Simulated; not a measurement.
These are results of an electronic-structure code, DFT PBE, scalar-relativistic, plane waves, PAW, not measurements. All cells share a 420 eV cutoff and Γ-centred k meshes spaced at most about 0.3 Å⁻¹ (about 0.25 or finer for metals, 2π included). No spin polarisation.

All energies are static (0 K, no zero-point motion).

Problem. Order these relaxed structures of Sr4HfO by energy, lowest first, with the energy over the lowest of them.
A.

```xyz
6
Lattice="3.7179 0.0000 0.0000 -1.8589 3.2198 0.0000 0.0000 0.0000 16.1610" Properties=species:S:1:pos:R:3 pbc="T T T"
Sr    1.8589    1.0733   10.8927
Sr    0.0000    0.0000   14.5743
Sr    0.0000    0.0000    1.5866
Sr    1.8589    1.0733    5.2682
Hf    0.0000    0.0000    8.0805
O     1.8589    1.0733    0.0000
```

B.

```xyz
6
Lattice="8.4712 0.0000 0.0000 -4.2356 7.3363 0.0000 0.0000 0.0000 3.5269" Properties=species:S:1:pos:R:3 pbc="T T T"
Sr    0.0000    4.8908    0.0000
Sr    0.0000    1.8712    1.7635
Sr    2.6151    6.4007    1.7635
Sr   -2.6151    6.4007    1.7635
Hf    4.2356    2.4454    0.0000
O     0.0000    0.0000    0.0000
```

C.

```xyz
6
Lattice="4.8371 0.0000 0.0000 0.0000 4.8371 0.0000 0.0000 0.0000 9.2427" Properties=species:S:1:pos:R:3 pbc="T T T"
Sr    2.4186    2.4186    7.5204
Sr    2.4186    2.4186    1.7223
Sr    2.4186    0.0000    4.6213
Sr    0.0000    2.4186    4.6213
Hf    0.0000    0.0000    0.0000
O     2.4186    2.4186    4.6213
```

D.

```xyz
6
Lattice="0.0000 5.3570 5.3570 5.3570 0.0000 5.3570 5.3570 5.3570 0.0000" Properties=species:S:1:pos:R:3 pbc="T T T"
Sr    1.3493    4.0078    4.0078
Sr    4.0078    1.3493    4.0078
Sr    4.0078    4.0078    1.3493
Sr    1.3493    1.3493    1.3493
Hf    8.0356    8.0356    8.0356
O     2.6785    2.6785    2.6785
```

Solution. A (0 meV/atom), C (250 meV/atom), D (519 meV/atom), B (632 meV/atom). Forms: A P-6m2; C P4/mmm; D F-43m; B P-6m2. Counting Hf or Sr atoms around O (for each partner element, those within 1.25 times its shortest distance or 1.15 times the sum of covalent radii, where it is the nearest in units of that sum or under 1.3; a plus sign parts groups by distance over the sum of covalent radii): A has O 6; C has O 4+2; D has O 4; B has O 6. All come from invented guesses.

These runs have no spin–orbit coupling, which can matter for Hf. Cells relaxed within their symmetry can be saddle points. Some structure types and database cells were kept out of the candidates from the start, so a known form may be missing.
